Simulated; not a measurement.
## What strain does to MgSe (zincblende)

MgSe in the zincblende structure, relaxed with r2SCAN in a plane-wave code. It is cubic, F-43m (No. 216); a = 5.947 Å in the conventional setting, 26.29 Å³ an atom. Around Mg lie 4 Se at 2.58 Å; around Se lie 4 Mg at 2.58 Å.

The axes x, y and z are those of this cell:
```yaml
crystal:
  lattice:
    - [0.00000, 2.97354, 2.97354]
    - [2.97354, 0.00000, 2.97354]
    - [2.97354, 2.97354, 0.00000]
  atoms:
    - { symbol: Mg, position: [0.00000, 0.00000, 0.00000] }
    - { symbol: Se, position: [0.25000, 0.25000, 0.25000] }
```

Unstrained: PBE gives a direct gap of 2.647 eV at Γ. r2SCAN gives a direct gap of 3.334 eV at Γ. The HSE06 gap is direct at Γ: 3.620 eV. Meshes: PBE 8×8×8, r2SCAN 8×8×8, HSE06 6×6×6. Strains are changes of length per length. After each strain the atoms were relaxed again with r2SCAN within the symmetry that the strain leaves, so tilts or polar shifts that break it weren't tested; points keep the names that they have in the unstrained zone. No spin polarisation and no zero-point or thermal motion; the cell was built from a prototype and may be hypothetical.

Changes of the least gap in eV (an overlap counts as a negative gap):
```tsv
strain	volume change (%)	space group	PBE	r2SCAN	HSE06	energy rise, r2SCAN (meV/atom)
epitaxial +1.13 % in the plane normal to [111], free normal strain -0.85 %	+1.4	R3m	-0.140	-0.148	-0.148	1.9
isotropic +4.34 % on every length	+13.6	F-43m	-0.521	-0.564	-0.574	60.7
uniaxial +3.14 % along [111]	+3.1	R3m	-0.206	-0.220	-0.221	6.7
```

Epitaxial +1.13 % in the plane normal to [111], free normal strain -0.85 %. HSE06: the gap goes from 3.620 to 3.472 eV (-0.148 eV); with r2SCAN the top three valence levels at Γ, degenerate before, become 1+2 from the top over 115 meV. Stress change with r2SCAN, compression positive: xx -0.68, yy -0.68, zz -0.68, xy +0.34, xz +0.34, yz +0.34 GPa.

Isotropic +4.34 % on every length. HSE06: the gap goes from 3.620 to 3.046 eV (-0.574 eV). Stress change with r2SCAN, compression positive: xx -4.88, yy -4.88, zz -4.88 GPa. For HSE06, dE_g/d ln V = -4.5 eV over this step.

Uniaxial +3.14 % along [111], other directions held. HSE06: the gap goes from 3.620 to 3.399 eV (-0.221 eV); with r2SCAN the top three valence levels at Γ, degenerate before, become 2+1 from the top over 182 meV. Stress change with r2SCAN, compression positive: xx -1.45, yy -1.45, zz -1.45, xy -0.56, xz -0.56, yz -0.56 GPa.

The runs are scalar-relativistic, without spin-orbit coupling.

The meshes of the hybrids are coarse, so their gaps aren't converged to the digits shown.

The splittings at Γ are without spin-orbit coupling, which regroups them where it is of like size or larger.

Wall-clock times with 2 atoms in the input: PBE single point (4 runs), 1 to 2.1 s each; r2SCAN single point (4 runs), 2.6 to 4.8 s each; HSE06 single point (4 runs), 33 to 41 s each. They ran on 4 threads of Arm Neoverse V1 (where recorded). Launch command of the longest: `dft run input.yaml --threads 4 --pin off --max-ram 3686MiB --backend cpu --events-out ev --progress --plain --runs-dir out`. Each time covers all that its run computed. Some hosts were shared, and the program was a development build.
